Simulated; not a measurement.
**Mo$_{2}$N under strong compression**

```
CELL_PARAMETERS angstrom
1.44707 0.83546 4.95873
-1.44707 0.83546 4.95873
0.00000 -1.67093 4.95873
ATOMIC_POSITIONS crystal
Mo 0.24348 0.24348 0.24348
Mo 0.75652 0.75652 0.75652
N 0.00000 0.00000 0.00000
```

The base volume is that of a database entry, with shape and atoms relaxed on PAW files at held volume, so it needn't be at zero pressure; the structure needn't be the stable phase, at rest or compressed.

Its volume is scaled, and at each volume shape and atoms are relaxed on PAW files; all methods then take that cell.

Computed with an electronic-structure code; functional PBEsol, scalar-relativistic. Settings: a Γ-centred 15×15×15 k mesh, Fermi–Dirac smearing of 0.05 eV, no spin polarisation. Methods: LAPW: all electrons, basis error target 1 meV/atom; PAW: frozen-core files, cutoff 420 eV; crystal datasets: all electrons, by PAW datasets that the program makes for each cell.

Energies are extrapolated to zero smearing and count from the unscaled cell; pressure is positive in compression; gaps take the mesh and a band path. No temperature or zero-point motion is included.

The PAW files were made under PBE. The structure type is held throughout; the real material can change phase at far lower pressure.

```json
{"V/V0": "1.00", "V (Å³/atom)": "11.99", "P LAPW (GPa)": "-6.52", "ΔE LAPW (eV/atom)": "0.000", "P PAW − LAPW (GPa)": "0.00", "ΔE PAW − LAPW (meV/atom)": "0.0", "space group": "R-3m", "shortest distance (Å)": "2.140"}
{"V/V0": "0.85", "V (Å³/atom)": "10.19", "P LAPW (GPa)": "63.8", "ΔE LAPW (eV/atom)": "0.268", "P PAW − LAPW (GPa)": "-0.02", "ΔE PAW − LAPW (meV/atom)": "-0.1", "space group": "R-3m", "shortest distance (Å)": "2.041"}
{"V/V0": "0.80", "V (Å³/atom)": "9.59", "P LAPW (GPa)": "?", "ΔE LAPW (eV/atom)": "?", "P PAW − LAPW (GPa)": "-0.04", "ΔE PAW − LAPW (meV/atom)": "-0.3", "space group": "R-3m", "shortest distance (Å)": "2.006"}
{"V/V0": "0.70", "V (Å³/atom)": "8.39", "P LAPW (GPa)": "225.0", "ΔE LAPW (eV/atom)": "1.762", "P PAW − LAPW (GPa)": "-0.12", "ΔE PAW − LAPW (meV/atom)": "-0.9", "space group": "R-3m", "shortest distance (Å)": "1.929"}
```

**Question.** Fill in "P LAPW (GPa)" for the row "0.80".

**Answer.** 103.3.

**Question.** What belongs in the row "0.80", column "ΔE LAPW (eV/atom)"?

**Answer.** 0.577.

**Question.** At the smallest volume, how far do crystal datasets lie from LAPW in pressure?

**Answer.** crystal datasets: 0.00 GPa, on a LAPW pressure of 225.0 GPa.

**Question.** How do the Löwdin populations by LAPW change from the unscaled cell to the last row?

**Answer.** Mo 4s 1.94 → 1.90, Mo 5s 0.60 → 0.53, Mo 4d 5.09 → 5.33, N 2s 1.52 → 1.40, N 2p 4.09 → 4.05 electrons an atom. These are projections on the shells that the free atoms fill; 0.15 e a cell lies outside them at the start and 0.13 e at the end.

Cost: 9 timed runs behind this (inputs of 3 atoms) needed 7.2 s to 2 min of wall time each (median 37 s), on one thread of Intel Xeon 6975P-C (Granite Rapids). Launch command: `dft run input.yaml --threads 1 --pin off --max-ram 3072MiB --backend cpu --events-out ev --progress --plain --runs-dir out`. The hosts were shared, so the times are rough. The program was a development build.
